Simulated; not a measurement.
Debugging a ranking of structure types by relaxed energy of S on several prototypes (unnamed code through its Python package).

The script, `prototypes_s.py`:
```python
import csv

import dft
import numpy as np
import spglib

SETTINGS = {
    'functional': 'pbe',
    'cutoff_ev': 470,
    'kspacing': 0.16,
    'filling': 'fermi_dirac',
    'smearing_width': 2.0,
    'max_scf': 55,
}


def sc(a_site, a):
    return (
        dft.Lattice.cubic(a)
        .space_group(221)
        .atom(a_site, (0, 0, 0))
    )


def bcc(A, a):
    return dft.Crystal.bcc(A, a=a)


def fcc(A, a):
    return (
        dft.Lattice.fcc(a)
        .space_group(225)
        .atom(A, (0, 0, 0))
        .primitive()
    )


def ground_state(name, crystal):
    calc = (
        crystal.calculation()
        .functional(SETTINGS['functional'])
        .basis(SETTINGS['cutoff_ev'])
        .kpoints(spacing=SETTINGS['kspacing'])
        .occupations(SETTINGS['filling'], width=SETTINGS['smearing_width'])
        .scf(max_iterations=SETTINGS['max_scf'])
        .stress()
        .band_table()
    )
    calc = calc.relax(force_tolerance=0.03, max_steps=30, cell=True)
    return calc.run(threads=1, backend='cpu')


def volume_per_atom(outcome):
    return abs(np.linalg.det(outcome.lattice.cell_ang)) / len(outcome.lattice.sites)


def space_group(outcome):
    sites = outcome.report['lattice']['sites']
    kinds = sorted({site['symbol'] for site in sites})
    cell = (outcome.lattice.cell_ang, [site['position_frac'] for site in sites], [kinds.index(site['symbol']) for site in sites])
    return spglib.get_spacegroup(cell, symprec=0.01)


def pressure_gpa(outcome):
    return float(np.trace(outcome.report['stress_gpa']) / 3)

phases = {}
phases['sc'] = sc('S', 2.73)
phases['bcc'] = bcc('S', 3.33)
phases['fcc'] = fcc('S', 4.2)

done = {name: ground_state(name, crystal) for name, crystal in phases.items()}

energy = {name: o.report['energy_sigma0_ev'] / len(o.lattice.sites) for name, o in done.items()}
lowest = min(energy.values())
rows = [(name, len(o.lattice.sites), 1000 * (energy[name] - lowest), volume_per_atom(o), space_group(o), pressure_gpa(o)) for name, o in done.items()]
rows.sort(key=lambda row: row[2])
with open('prototypes.csv', 'w', newline='') as handle:
    writer = csv.writer(handle)
    writer.writerow(['phase', 'atoms', 'dE (meV/atom)', 'V (A^3/atom)', 'space group', 'P (GPa)'])
    writer.writerows([round(v, 4) if isinstance(v, float) else v for v in row] for row in rows)
print(open('prototypes.csv').read())
```

```console
$ python prototypes_s.py
Traceback (most recent call last):
  File "prototypes_s.py", line 72, in <module>
    done = {name: ground_state(name, crystal) for name, crystal in phases.items()}
                  ~~~~~~~~~~~~^^^^^^^^^^^^^^^
  File "prototypes_s.py", line 50, in ground_state
    return calc.run(threads=1, backend='cpu')
           ~~~~~~~~^^^^^^^^^^^^^^^^^^^^^^^^^^
  ...
dft.CellRelaxationUnmetError: variable-cell relaxation did not converge after 30 `relax_step` rows, as none of its last 2 fresh-basis SCF(s) at a relaxed cell met both thresholds with a finite energy. The last misses `relax.cell.stress_tol`: largest allowed force component 0.00e0 eV/Å (`relax.f_tol` 3.00e-2 eV/Å), stress off the target on the free part of the cell 3.93e-1 GPa (`relax.cell.stress_tol` 5.00e-2 GPa), F+E_penalty+E_count -906.16413076 eV. The closest is row 22, whose structure comes with this error. Larger ratio of force or stress to its threshold at each such SCF whose figures are numbers: 22.722, 7.864. The dense FFT grid had 20×20×20 points at the cell where the steps before the first such SCF started and, at each such SCF in turn, 27×27×27, 36×36×36, so 2 of them had another grid than the one listed just before. After the last such SCF `relax.max_steps` ran out. If the threshold ratios fall while the rows' cell is stable, continue in a new run from this error's structure with a larger `relax.max_steps`. Ratios that fall only as the cell collapses won't converge, and for ratios that don't fall see `relax.cell`. Where this run's directory can be resumed [...]
The last result that the run could keep is in <dir> where next_state_free_energy_ev on a file's second line is a number, the run has left its state, where lower_state_in_no_save there is true it has gone on to a lower one that no save has, where lower_state_not_kept there is true it has shown a lower one that it does not keep, where withdrawn there is true it has taken that telling back, where relaxation_convergence_pending there is true the relaxation had not been seen to end on it, where checkpoint_pending there is true a resume need not go on from it, and where ended_on there is non_converged, with further_exchange_loops ahead (goes_on_to, as later_telling there has it, where it stands), the run gives no result, that one neither; one whose goes_on_to is unconverged_end is of a structure not shown to be relaxed.
```
(Library frames cut from the traceback.)

What is wrong, and how is it mended?

The fault: the smearing width is far too large. The change:

```diff
--- before
+++ after
@@ -9,6 +9,6 @@
     'cutoff_ev': 470,
+    'max_scf': 55,
     'kspacing': 0.16,
     'filling': 'fermi_dirac',
-    'smearing_width': 2.0,
-    'max_scf': 55,
+    'smearing_width': 0.05,
 }
@@ -42,5 +42,5 @@
         .basis(SETTINGS['cutoff_ev'])
+        .scf(max_iterations=SETTINGS['max_scf'])
         .kpoints(spacing=SETTINGS['kspacing'])
         .occupations(SETTINGS['filling'], width=SETTINGS['smearing_width'])
-        .scf(max_iterations=SETTINGS['max_scf'])
         .stress()
```

The mended script runs so:

`python prototypes_s.py` gives:
```text
phase,atoms,dE (meV/atom),V (A^3/atom),space group,P (GPa)
sc,1,0.0,17.1623,Pm-3m (221),-0.0184
bcc,1,514.6372,15.7187,Im-3m (229),-0.0088
fcc,1,688.0424,15.8672,Fm-3m (225),0.0005
```

Caveats:
- Pressure is positive in compression.
- The cells are built on prototypes, so most aren't the phase found in nature. Rows bear the name of their start, and a relaxation keeps or raises the symmetry. Differences under 10 to 15 meV an atom lie within the error of mesh and functional.
- Hardware and time: 21 s on 1 thread of Arm Neoverse V2 (shared host), peak memory 0.39 GiB.
